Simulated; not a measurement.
What a trial cell of Hf₂Ge relaxes into

Level of theory: DFT PBE, scalar-relativistic, plane waves, PAW.

The start puts Hf₂Ge on the cubic Laves (C15) structure type (Fd-3m, No. 227), with Ge in place of Mg, Hf in place of Cu, at a guessed volume.

The final relaxation ran on this input, with the default PAW datasets:

```yaml
crystal:
  lattice:
    - [0.0, 4.0235780369, 4.0235780369]
    - [4.0235780369, 0.0, 4.0235780369]
    - [4.0235780369, 4.0235780369, 0.0]
  atoms:
    - { symbol: Hf, position: [0.125, 0.125, 0.125] }
    - { symbol: Hf, position: [0.625, 0.125, 0.125] }
    - { symbol: Hf, position: [0.125, 0.125, 0.625] }
    - { symbol: Hf, position: [0.125, 0.625, 0.125] }
    - { symbol: Ge, position: [0.5, 0.5, 0.5] }
    - { symbol: Ge, position: [0.75, 0.75, 0.75] }
basis:
  ecutwfc: 420
kpoints:
  mp_grid: { grid: [8, 8, 8] }
hamiltonian:
  xc: pbe
scf:
  occupations: { method: gaussian, width: 0.1 }
output:
  forces: true
  stress: true
  eigenvalues: true
relax:
  adjacent_minimum: "off"
  f_tol: 0.01
  max_steps: 80
  cell: { stress_tol: 0.05 }
```

Launched as:

```bash
dft run input.yaml --threads 1 --pin off --max-ram 2560MiB --backend cpu --events-out ev --progress --plain --runs-dir out
```

Time: 79 s on 1 thread of Arm Neoverse V2 (shared host), peak memory 0.55 GiB.

The program printed at the end:

```
SCF converged after 5 iterations
Free energy (F): -71472.947639 eV
Harris-Foulkes:  -71472.947639 eV  (|F-HF|=2.91e-11)
Internal energy: -71472.910208 eV  (E = F + TS)
E sigma→0 (E₀):  -71472.928924 eV
Entropy (-TS):   -0.037431 eV (-6.239 meV/atom)
Fermi energy:    16.594306 eV
--- Per-component energies (eV) ---
  E_band       = -248.144478
  E_kinetic    = 1931.928146
  E_local      = -27324.648503  (includes V_loc(G=0)·N_el)
  E_nonlocal   = -4143.004989
  E_hartree    = 12712.515880
  E_xc         = -1353.864025
  E_vxc        = -1197.203886  (∫ρ·V_xc dr)
  E_paw        = -31751.372444  (= ΣΔE_a)
  E_vpaw       = 5059.752293  (= ΣTr[D̂ρ^β])
  E_aug_tail   = 0.000816  (compensation charges beyond the density's cutoff)
  E_ewald      = -21544.465089
  E_smearing   = -0.037431  (= −TS)
  E_closure    = 0.000000  (closes the sum)
  Σ components = -71472.947639   (vs F -71472.947639, Δ=0.00e0)
--- Forces (eV/Å), atoms counted from 1 ---
  atom   1  Hf     0.00000000     0.00000000     0.00000000
  atom   2  Hf     0.00000000     0.00000000     0.00000000
  atom   3  Hf     0.00000000     0.00000000     0.00000000
  atom   4  Hf     0.00000000     0.00000000     0.00000000
  atom   5  Ge     0.00000000     0.00000000     0.00000000
  atom   6  Ge     0.00000000     0.00000000     0.00000000
  max |Σ_I F_I| component: 1.85e-17 eV/Å
--- Stress (GPa, compression-positive) ---
       -0.000397       0.000000       0.000000
        0.000000      -0.000397       0.000000
        0.000000       0.000000      -0.000397
  P = ⅓ Tr σ = -0.0004 GPa (-0.004 kbar)
--- Relaxed structure (3 steps of the walk, 3 accepted, 1 SCFs on fresh bases) ---
  F+E_penalty+E_count = -71472.94763911 eV   max|allowed force component| = 1.141e-16 eV/Å   (the final SCF, on the basis selected at the relaxed cell)
  cell:  # Å, volume = 130.4554 Å³
    - [0.000000, 4.025415, 4.025415]
    - [4.025415, 0.000000, 4.025415]
    - [4.025415, 4.025415, 0.000000]
  atoms:
    - { symbol: Hf, position: [0.125000, 0.125000, 0.125000] }
    - { symbol: Hf, position: [0.625000, 0.125, 0.125] }
    - { symbol: Hf, position: [0.125000, 0.125000, 0.625000] }
    - { symbol: Hf, position: [0.125, 0.625000, 0.125] }
    - { symbol: Ge, position: [0.500000, 0.500000, 0.500000] }
    - { symbol: Ge, position: [0.75, 0.75, 0.75] }
```

Absolute energies hang on the potentials; compare differences alone.

The result has space group Fd-3m (No. 227). Around Hf lie 6 Hf at 2.85 Å and 6 Ge at 3.34 Å; Ge is coordinated by 12 Hf at 3.34 Å and 4 Ge at 3.49 Å.

Against the elements it lies at 0.41 eV/atom. Energies over the elements count from the elements' standard structures at the same level, with no empirical corrections.

For metals, differences of a few meV/atom aren't resolved. Spin–orbit coupling is left out.

Symmetry constrained the relaxation, so the result can be a saddle point.